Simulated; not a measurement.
# Equation of state of vanadium, fcc

These are results of an electronic-structure code, DFT, r2SCAN, plane waves (500 eV) with PAW, scalar-relativistic, not measurements. (PAW data from PBE, frozen cores regenerated.)

The cell is scaled uniformly from the relaxed one, with fractional coordinates and shape fixed. Energies are extrapolated to zero smearing, pressures are those at the given smearing. Magnetic state: spin not included.

| V (Å³/atom) | E − E₀ (meV/atom) | P (GPa) |
| --- | --- | --- |
| 12.087 | 138.7 | 30.21 |
| 12.637 | 57.1 | 18.21 |
| 13.186 | 12.9 | 8.27 |
| 13.736 | 0.0 | 0.05 |
| 14.285 | 12.8 | -6.75 |
| 14.834 | 46.8 | -12.36 |
| 15.384 | 98.4 | -16.97 |

Problem. Fit a third-order Birch-Murnaghan equation.

Solution. V₀ = 13.72 Å³/atom, B₀ = 188 GPa, B₀′ = 3.7.

Timing: 7 timed runs behind this (r2SCAN equation of state) took 3.1 to 8.2 s of wall time each (median 4.8 s), on one thread of Intel Xeon Platinum 8259CL (Skylake/Cascade Lake). The hosts were shared with other jobs. The program was a development build.
